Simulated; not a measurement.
System: LaN (rock salt type), 2 atoms in the cell.

```yaml
crystal:
  lattice:
    - [0.00000, 2.66000, 2.66000]
    - [2.66000, 0.00000, 2.66000]
    - [2.66000, 2.66000, 0.00000]
  atoms:
    - { symbol: La, position: [0.00000, 0.00000, 0.00000] }
    - { symbol: N, position: [0.50000, 0.50000, 0.50000] }
```
Lattice in Å, positions in fractions of it.

Code and potentials: built-in PAW hard set, 700 eV. Settings: k-mesh 6×6×6 Γ-centred; Fermi–Dirac smearing of 0.02 eV; no spin polarisation; no spin–orbit coupling.

Plain PBE gives:

```
Pressure        : -0.74 GPa
Gap on the mesh : no clear gap
```

(1) What changes under r²SCAN?

Answers

(1) The pressure goes down by 0.22 GPa to -0.96 GPa; gap on the mesh: 0.25 eV.

The stress includes the program's correction for the finite plane-wave basis.

A gap read on the mesh is an upper bound of this method's gap, since the mesh can miss a band edge. The k-mesh is modest, so these values aren't fully converged in k. Spin–orbit coupling is left out; with heavy elements it can shift the gap and split levels by tenths of an eV. Potentials made with PBE were used with another functional (at least in: built-in PAW hard set, 700 eV (r²SCAN)). The real crystal is a semiconductor; semilocal functionals such as PBE can close its gap, a known failure.
